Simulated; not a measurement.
# YbO (zincblende): other levels of theory at one geometry

The task here is to estimate one member of a computed series from the others.

Program: an electronic-structure code. Level of theory: DFT at several levels, plane waves, PAW. These are calculated values, not measurements.

### Starting point

Symmetry: F-43m, No. 216, cubic system. The conventional cell has a = 5.224 Å, b = 5.224 Å, c = 5.224 Å, α = 90.00°, β = 90.00°, γ = 90.00°. Around Yb (site symmetry -43m) lie 4 O at 2.26 Å. O (site symmetry -43m) has 4 Yb at 2.26 Å as nearest neighbours.

Coordinates:

```cif
data_structure
_symmetry_space_group_name_H-M 'F-43m'
_symmetry_Int_Tables_number 216
_cell_length_a 5.2238
_cell_length_b 5.2238
_cell_length_c 5.2238
_cell_angle_alpha 90.000
_cell_angle_beta 90.000
_cell_angle_gamma 90.000
_cell_volume 142.55
loop_
_atom_site_label
_atom_site_type_symbol
_atom_site_symmetry_multiplicity
_atom_site_Wyckoff_symbol
_atom_site_fract_x
_atom_site_fract_y
_atom_site_fract_z
_atom_site_occupancy
Yb1 Yb 4 a 0.00000 0.00000 0.00000 1
O1 O 4 d 0.25000 0.25000 0.75000 1
```

This cell comes from an earlier session at PBE: 17.818 Å³/atom at 0.00 GPa, on a 12×12×12 mesh, gap on the mesh 0.21 eV.

Levels to run: PBE+SOC; r²SCAN; PBEsol; LDA. Hardware: 2 threads of Arm Neoverse V1, shared host.

Set-up of the first run:

Input file input.yaml:

```yaml
crystal:
  lattice:
    - [0.0, 2.6119025011, 2.6119025011]
    - [2.6119025011, 0.0, 2.6119025011]
    - [2.6119025011, 2.6119025011, 0.0]
  atoms:
    - { symbol: Yb, position: [0.0, 0.0, 0.0] }
    - { symbol: O, position: [0.25, 0.25, 0.25] }
basis:
  ecutwfc: 420
  ecutrho_ratio: 4
kpoints:
  mp_grid: { grid: [12, 12, 12] }
hamiltonian:
  xc: pbe
scf:
  occupations: { method: gaussian, width: 0.05 }
output:
  forces: true
  stress: true
  eigenvalues: true
  populations: true
  hubbard: { sites: [{ species: Yb, l: f }] }
  dos: { projected: true, de: 0.02 }
  write_density: true
  write_potential: true
  elf: true
  volumetric_format: npy
magnetization:
  noncollinear: true
  spin_orbit: true
```

On the command line:

```bash
$ dft run input.yaml --threads 2 --pin off --max-ram 2662MiB --backend cpu --events-out ev --progress --plain --runs-dir out
```

Among the steps run: PBE+SOC; r²SCAN; PBEsol; LDA.

One of the session's tables, all rows but one given; the rest of the session is left out.

| level | gap on the mesh (eV) | pressure (GPa) |
| --- | --- | --- |
| PBE | 0.21 | 0.0 |
| LDA | 0.18 | -8.0 |
| PBEsol | 0.18 | -4.3 |
| PBE+SOC | ? | ? |
| r²SCAN | 0.33 | -2.6 |

Estimate the missing values for PBE+SOC.

As computed: gap on the mesh (eV): 0.08; pressure (GPa): -0.4. In the column «gap on the mesh (eV)» it is the lowest.

The pressure runs from -8.0 GPa (LDA) to 0.0 GPa (PBE); a negative pressure means that level wants a smaller cell, a positive one a larger cell. The gap is widest with r²SCAN (0.33 eV) and narrowest with PBE+SOC (0.08 eV). Total energies of different levels have different zeros and can't be compared.
